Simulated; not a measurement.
Method: DFT PBE, scalar-relativistic, plane waves, PAW. Cutoff 420 eV, Γ-centred meshes of about 0.25 Å⁻¹ or finer for metals and 0.3 Å⁻¹ for insulators (2π included), Gaussian smearing. No spin polarisation.

All energies are static (0 K, no zero-point motion).

Compare these two cells of Si2Bi2Se, each relaxed at this level.

A.

```
CELL_PARAMETERS angstrom
3.81266 0.00000 0.00000
-1.90633 3.30186 0.00000
0.00000 0.00000 9.82218
ATOMIC_POSITIONS crystal
Si 0.33333 0.66667 0.55140
Si 0.66667 0.33333 0.44860
Bi 0.33333 0.66667 0.21494
Bi 0.66667 0.33333 0.78506
Se 0.00000 0.00000 0.00000
```

B.

```
CELL_PARAMETERS angstrom
6.07419 -3.66742 0.00000
6.07419 3.66742 0.00000
0.00000 0.00000 7.00914
ATOMIC_POSITIONS crystal
Si 0.69352 0.99273 0.71778
Si 0.00727 0.30648 0.71778
Si 0.30648 0.00727 0.21777
Si 0.99273 0.69352 0.21777
Bi 0.06205 0.64774 0.82986
Bi 0.35226 0.93795 0.82986
Bi 0.93795 0.35226 0.32986
Bi 0.64774 0.06205 0.32986
Se 0.70417 0.29583 0.84233
Se 0.29583 0.70417 0.34234
```

Question: Which would you expect to be lower, and how large is the difference?

Answer: B is lower, by 61 meV/atom. A has space group P-3m1 (No. 164), 24.7 Å³/atom and no gap on its mesh; B has space group Cmc2_1 (No. 36), 31.2 Å³/atom and a gap of 0.08 eV. Counting Bi or Si atoms around Se (for each partner element, those within 1.25 times its shortest distance or 1.15 times the sum of covalent radii, where it is the nearest in units of that sum or under 1.3), A has Se 6 and B has Se 2. A holds Si–Si nets (shortest 2.42 Å); in B the shortest Si–Si distance is 3.81 Å. The lower one is the more open, so pressure narrows the difference. Even the lower one lies +0.10 eV/atom against the reference forms of the elements (uncorrected), so neither is stable at this level. In A, around Si lie 3 Si at 2.42 Å and 4 Bi at 3.18–3.30 Å; around Bi lie 3 Se at 3.05 Å, 4 Si at 3.18–3.30 Å and 6 Bi at 3.81 Å; around Se lie 6 Bi at 3.05 Å and 6 Se at 3.81 Å. In B, Si is surrounded by 1 Se at 2.35 Å and 3 Bi at 2.74–2.76 Å; Bi has 3 Si at 2.74–2.76 Å; Se is surrounded by 2 Si at 2.35 Å. Both come from trial cells of a structure search.

These runs have no spin–orbit coupling, which can matter for Bi. Kohn–Sham gaps at this level usually fall short of measured ones. The missing spin–orbit coupling can work the other way here. Small gaps are read on the mesh alone, and bands can cross between its points. With atoms moved at random, B came back. A had no clear such test and can be a saddle point.

Wall-clock times, where recorded: PBE cell relaxation (2 runs, 5 to 10 atoms), 45 s to 3.5 min each on one thread; PBE phonon run, 15 min on 3 threads. They ran on AMD EPYC 9R45 (Zen 5). Launch command of the longest: `dft run input.yaml --threads 3 --pin off --max-ram 7680MiB --backend cpu --events-out ev --progress --plain --runs-dir out`. Each time covers all that its run computed. The hosts were shared, and the program was a development build.
